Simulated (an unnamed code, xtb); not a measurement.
## Loss of HF: C3H7FO → C3H6O + HF

Species: C3H7FO `CC(C)(O)F`, singlet; C3H6O (acetone) `CC(C)=O`, singlet; HF (hydrogen fluoride), singlet. 

Shapes, held fixed at every level: PBE0-D4/def2-TZVP. Flexible molecules stand in one conformer, not always the lowest. Programs: unnamed code, xtb 6.7.1. The zero-point and thermal change to 298 K, harmonic and unscaled (PBE0-D4/def2-TZVP), is -11.7 kJ/mol.

(1) Estimate ΔH(298 K) of this reaction.

## Answers

(1) The highest level, CCSD(T)/CBS estimate, gives ΔH(298 K) = +32.5 kJ/mol; the levels span +18.6 to +79.8. The column of differences is taken from that level and isn't an error. No measured value is set beside it here. The CBS estimate extrapolates MP2 from def2-TZVPP and def2-QZVPP and adds CCSD(T) − MP2 in the triple-zeta set, cores frozen. Core time is wall time times threads, on shared x86 and Arm servers, and rough.

| level | kind | ΔH(298 K) (kJ/mol) | less CCSD(T)/CBS estimate | core time (sum over the molecules) |
| --- | --- | --- | --- | --- |
| GFN0-xTB | semi-empirical | +18.6 | -13.9 | – |
| HF/def2-SVP | Hartree–Fock | +40.3 | +7.8 | – |
| SPW92/def2-TZVPP | LDA | +79.8 | +47.3 | 7.4 s |
| B3LYP-D4/def2-TZVPP | global hybrid | +27.5 | -5.0 | 23 s |
| BHLYP-D4/def2-TZVPP | global hybrid | +40.5 | +8.0 | 16 s |
| wB97M-V/def2-TZVPP | range-separated hybrid | +42.7 | +10.2 | 57 s |
| CCSD(T)/def2-SVP | coupled cluster or CI | +43.2 | +10.7 | 27 s |
| CCSD/def2-TZVPP | coupled cluster or CI | +32.8 | +0.3 | – |
| CCSD(T)/CBS estimate | coupled cluster or CI | +32.5 | 0.0 | 14 min |

Run times on various AMD EPYC, Arm Neoverse and Intel Xeon processors (where recorded), for example: PBE0-D4/def2-TZVP vibrational analysis in the unnamed code (3 runs, 2 to 12 atoms), 1.2 s to 2.4 min each on 2 to 4 threads. Some hosts were shared, and the unnamed code was a development build.
